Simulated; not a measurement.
An input (plane waves, PAW) for HfC in the rocksalt structure that has something wrong with it:

```yaml
crystal:
  lattice:
    - [0.0, 2.3237547691, 2.3237547691]
    - [2.3237547691, 0.0, 2.3237547691]
    - [2.3237547691, 2.3237547691, 0.0]
  atoms:
    - { symbol: Hf, position: [0.5, 0.5, 0.5] }
    - { symbol: C, position: [0.0, 0.0, 0.0] }
basis:
  ecutwfc: 420
  ecutrho_ratio: 4
kpoints:
  mp_grid: { grid: [12, 12, 12] }
hamiltonian:
  xc: pbe96
scf:
  occupations: { method: gaussian, width: 0.05 }
  max_iter: 50
output:
  forces: true
  stress: true
magnetization:
  noncollinear: true
  spin_orbit: true
```

Launched as:
```sh
dft run input.yaml --threads 4 --pin off --max-ram 7168MiB --backend cpu --events-out ev --progress --plain --runs-dir out
```

Problem. What is wrong with it?

Solution. An unknown functional. Against the sound input: hamiltonian.xc: "pbe" → "pbe96" (the cap on iterations is only a precaution).

What the program printed:

```
Error: YAML parse error: error: line 15 column 7: hamiltonian.xc: unknown variant `pbe96`, expected one of `lda`, `lda-pw`, `pw92`, `pbe`, `pbesol`, `rpbe`, `revpbe`, `blyp`, `pbe0`, `revpbe0`, `b3lyp`, `b3lyp5`, `hse06`, `wpbeh`, `hiss`, `lc_wpbe`, `cam_b3lyp`, `hf`, `r2scan`, `r2scanh`, `r2scan0`, `r2scan50`
  --> <input>:15:7
   |
```

The input was refused before any iteration. Cost: 0.02 s on 4 threads of Arm Neoverse V2 (shared host), peak memory 0.021 GiB. The run before the change (PBE with spin–orbit coupling, 420 eV, 12×12×12 mesh) gave:

```tsv
run	P (GPa)	gap on the mesh (eV)	cell moment (μB)	largest force component (eV/Å)
sound	0.0	metal	0.00 (no moment typed)	0.000
```

The compound is reported in the structure type of the start.
